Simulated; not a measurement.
LiPt, DFT, r2SCAN, all-electron PAW with datasets made for the crystal, scalar-relativistic, on 1 thread of Intel(R) Xeon(R) Platinum 8488C (Sapphire Rapids) (shared host).

Command: `dft run input.yaml --threads 1 --pin off --max-ram 2048MiB --backend cpu --events-out ev --progress --plain --runs-dir out`

```yaml
crystal:
  lattice:
    - [2.7369131822, 0.0, 0.0]
    - [-1.3684565911, 2.3702363437, 0.0]
    - [0.0, 0.0, 4.1985195714]
  atoms:
    - { symbol: Li, position: [0.0, 0.0, 0.5] }
    - { symbol: Pt, position: [0.6666666667, 0.3333333333, 0.0] }
kpoints:
  mp_grid: { grid: [15, 15, 9] }
scf:
  occupations: { method: fermi_dirac, width: 0.05 }
hamiltonian:
  xc: r2scan
  pseudopotentials: { kind: all_electron, datasets: crystal }
output:
  forces: true
  stress: true
  eigenvalues: true
  efg: { contact_densities: true }
```

**Question.** How large is the problem that the program sets up?

**Answer.** 135 irreducible k-points, 263 plane waves at Γ, 14 bands.

**Question.** About how long does it take, and how much memory?

**Answer.** 25 s of wall time for 12 SCF iterations, with a peak of 0.74 GiB. Times on shared machines scatter by tens of per cent.
